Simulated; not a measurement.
Theory: DFT PBE, scalar-relativistic, plane waves, PAW. Settings: cutoff 420 eV, Γ-centred meshes spaced at most about 0.3 Å⁻¹, and about 0.25 Å⁻¹ or finer for metals (2π included), Gaussian smearing. No spin polarisation.

Each guess is relaxed in cell and atoms at zero pressure, on a coarse mesh first where it starts far from rest and then on a converged one. The steps can't lower the symmetry of the start, but it can rise. Energies are static (0 K, no zero-point motion).

Two unrelaxed guesses for Hf4Cl:

A.

```xyz
5
Lattice="-2.2493 2.2493 5.4478 2.2493 -2.2493 5.4478 2.2493 2.2493 -5.4478" Properties=species:S:1:pos:R:3 pbc="T T T"
Hf    0.0000    0.0000    4.1403
Hf    0.0000    0.0000    6.7552
Hf    0.0000    2.2493    2.7239
Hf    2.2493    0.0000    2.7239
Cl    0.0000    0.0000    0.0000
```

B.

```xyz
10
Lattice="0.0000 4.1009 4.1009 4.1009 0.0000 4.1009 4.1009 4.1009 0.0000" Properties=species:S:1:pos:R:3 pbc="T T T"
Hf    2.1096    4.1009    4.1009
Hf    6.0923    4.1009    4.1009
Hf    4.1009    2.1096    4.1009
Hf    4.1009    6.0923    4.1009
Hf    4.1009    4.1009    2.1096
Hf    4.1009    4.1009    6.0923
Hf    2.0505    2.0505    2.0505
Hf    6.1514    6.1514    6.1514
Cl    4.1009    4.1009    4.1009
Cl    0.0000    0.0000    0.0000
```

**Question.** Where do they end, and which end is lower?

**Answer.** B ends lower, by 0.52 eV/atom. A: I4/mmm at 22.0 Å³/atom → I4/mmm at 24.9 Å³/atom; B: Fm-3m at 13.8 Å³/atom → Pm-3m at 21.6 Å³/atom. Counting Hf atoms around Cl (those within 1.25 times the shortest such distance or 1.15 times the sum of covalent radii; the shortest distance is added where it is long for a bond), the end of A has Cl 8 from 3.3 Å and the end of B has Cl 6. End of A. Conventional cell: a = 3.906 Å, c = 16.302 Å. Hf on a site of symmetry 4mm has 4 Hf at 3.04 Å, 4 Cl at 3.27 Å, 1 Hf at 3.50 Å and 4 Hf at 3.91 Å; Hf on a site of symmetry -4m2 is surrounded by 4 Hf at 2.76 Å and 4 Hf at 3.04 Å; around Cl lie 8 Hf at 3.27 Å. End of B. Conventional cell: a = 4.764 Å. Hf on a site of symmetry 4/mmm has 2 Cl at 2.38 Å and 12 Hf at 3.37 Å; Hf on a site of symmetry m-3m has 12 Hf at 3.37 Å; Cl is surrounded by 6 Hf at 2.38 Å.

Ends held by symmetry can be saddle points. These runs have no spin–orbit coupling, which can matter for Hf. A magnetic state wasn't ruled out in cells without spin, among them Pm-3m, I4/mmm.
